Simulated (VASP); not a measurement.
Crystal: MnCl2.

```xyz
3
Lattice="0.0000 3.1637 3.1637 3.1637 0.0000 3.1637 3.1637 3.1637 0.0000" Properties=species:S:1:pos:R:3 pbc="T T T"
Mn    0.0000    0.0000    0.0000
Cl    1.5819    1.5819    1.5819
Cl    4.7456    4.7456    4.7456
```

The cell comes from a database or a generator and needn't be the stable form of this composition.

Base run:

| Quantity | Value |
| --- | --- |
| Program | VASP 6.6.1 |
| Functional | r2SCAN |
| Potentials or basis | VASP PAW PBE potentials, release 64 (Mn_pv, Cl) |
| Cutoff | 520 eV |
| k mesh | 5 × 5 × 5 |
| Occupations | gaussian, width 0.05 eV |
| Spin | no spin polarisation |
| Hubbard terms | Mn d U = 7 eV |

Its results: band gap on the k mesh none (metal or under the smearing width); pressure -5.3 GPa.

**Question.** The run is repeated on the same cell with these changes: hubbard terms from Mn d U = 7 eV to Mn d U = 6 eV; further incar settings from ALGO = Normal; EDIFF = 1e-06 to ALGO = Normal; EDIFF = 1e-06; NBANDS = 20. What comes out?

**Answer.** Band gap on the k mesh none (metal or under the smearing width); pressure -5.9 GPa.

Caveats: the PAW data sets were made with another functional, which shifts forces and pressure a little; an odd number of electrons without spin polarisation forces a metal; a magnetic or distorted state may lie lower; the run has no spin polarisation; U without spin polarisation on a metal has little footing.

Not every run made on this cell is shown here.

Of two timed runs behind this (r2SCAN+U single point; inputs of 3 atoms), the shorter took 31 s of wall time and the longer 37 s, on one MPI rank of Intel Xeon 6975P-C (Granite Rapids). Launch command: `mpirun -np 1 vasp_std > vasp.out`. The hosts were shared with other jobs.
